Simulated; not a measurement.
Input, command and steps of a relaxation.

```yaml
crystal:
  lattice:
    - [4.610348102, 0.0, 0.0]
    - [-2.305174051, 3.9926785767, 0.0]
    - [0.0, 0.0, 4.8657440009]
  atoms:
    - { symbol: Re, position: [0.0, 0.0, 0.5], spin: 1.32 }
    - { symbol: Re, position: [0.3333333333, 0.6666666667, 0.0], spin: -0.27 }
    - { symbol: Re, position: [0.6666666667, 0.3333333333, 0.0], spin: -0.27 }
    - { symbol: I, position: [0.0, 0.0, 0.0] }
basis:
  ecutwfc: 420
kpoints:
  mp_grid: { grid: [6, 6, 4] }
hamiltonian:
  xc: pbe
scf:
  occupations: { method: gaussian, width: 0.1 }
  lower_state_search: "off"
output:
  forces: true
  stress: true
  eigenvalues: true
  populations: true
magnetization:
  spin_polarized: true
relax:
  adjacent_minimum: "off"
  f_tol: 0.04
  max_steps: 70
  cell: { stress_tol: 0.4 }
```

```bash
dft run input.yaml --threads 1 --pin off --max-ram 2560MiB --backend cpu --events-out ev --progress --plain --runs-dir out
```

These are results of DFT PBE, scalar-relativistic, plane waves, PAW, not measurements.

Of 5 frames 5 are shown, positions in Å and forces in eV/Å; the SCF threshold varies from step to step. Steps run on the plane waves of an earlier cell, with a Pulay correction in the pressure. The basis is chosen afresh for the last frame, the zero of the energies, and at times for earlier ones too; energy and pressure step there, also at an unchanged geometry.

```xyz
4
Lattice="4.6103 0.0000 0.0000 -2.3052 3.9927 0.0000 0.0000 0.0000 4.8657" Properties=species:S:1:pos:R:3:forces:R:3 pbc="T T T" step=1 free_energy_over_end_meV_per_atom=18.35 pressure_GPa=4.26
Re    0.0000    0.0000    2.4329    0.0000    0.0000    0.0000
Re    0.0000    2.6618    0.0000    0.0000    0.0000    0.0000
Re    2.3052    1.3309    0.0000    0.0000    0.0000    0.0000
I     0.0000    0.0000    0.0000    0.0000    0.0000    0.0000
4
Lattice="4.6730 0.0000 0.0000 -2.3365 4.0469 0.0000 0.0000 0.0000 5.0488" Properties=species:S:1:pos:R:3:forces:R:3 pbc="T T T" step=2 free_energy_over_end_meV_per_atom=3.09 pressure_GPa=-1.71
Re    0.0000    0.0000    2.5244    0.0000    0.0000    0.0000
Re    0.0000    2.6980    0.0000    0.0000    0.0000    0.0000
Re    2.3365    1.3490    0.0000    0.0000    0.0000    0.0000
I     0.0000    0.0000    0.0000    0.0000    0.0000    0.0000
4
Lattice="4.6374 0.0000 0.0000 -2.3187 4.0161 0.0000 0.0000 0.0000 5.0525" Properties=species:S:1:pos:R:3:forces:R:3 pbc="T T T" step=3 free_energy_over_end_meV_per_atom=0.71 pressure_GPa=0.24
Re    0.0000    0.0000    2.5263    0.0000    0.0000    0.0000
Re    0.0000    2.6774    0.0000    0.0000    0.0000    0.0000
Re    2.3187    1.3387    0.0000    0.0000    0.0000    0.0000
I     0.0000    0.0000    0.0000    0.0000    0.0000    0.0000
4
Lattice="4.6438 0.0000 0.0000 -2.3219 4.0216 0.0000 0.0000 0.0000 5.0425" Properties=species:S:1:pos:R:3:forces:R:3 pbc="T T T" step=4 free_energy_over_end_meV_per_atom=0.52 pressure_GPa=-0.04
Re    0.0000    0.0000    2.5213    0.0000    0.0000    0.0000
Re    0.0000    2.6811    0.0000    0.0000    0.0000    0.0000
Re    2.3219    1.3405    0.0000    0.0000    0.0000    0.0000
I     0.0000    0.0000    0.0000    0.0000    0.0000    0.0000
4
Lattice="4.6438 0.0000 0.0000 -2.3219 4.0216 0.0000 0.0000 0.0000 5.0425" Properties=species:S:1:pos:R:3:forces:R:3 pbc="T T T" step=5 free_energy_over_end_meV_per_atom=0.00 pressure_GPa=-0.04
Re    0.0000    0.0000    2.5213    0.0000    0.0000    0.0000
Re    0.0000    2.6811    0.0000    0.0000    0.0000    0.0000
Re    2.3219    1.3405    0.0000    0.0000    0.0000    0.0000
I     0.0000    0.0000    0.0000    0.0000    0.0000    0.0000
```

The start puts this composition into another compound's structure type, which needn't suit it. At the end the space group is P6/mmm (tolerance 0.05 Å).

It took 57 s on 1 thread of Arm Neoverse V1, on a shared host, peak memory 0.44 GiB.

The k mesh is coarse. Spin-orbit coupling is left out, which matters for the bands of heavy elements.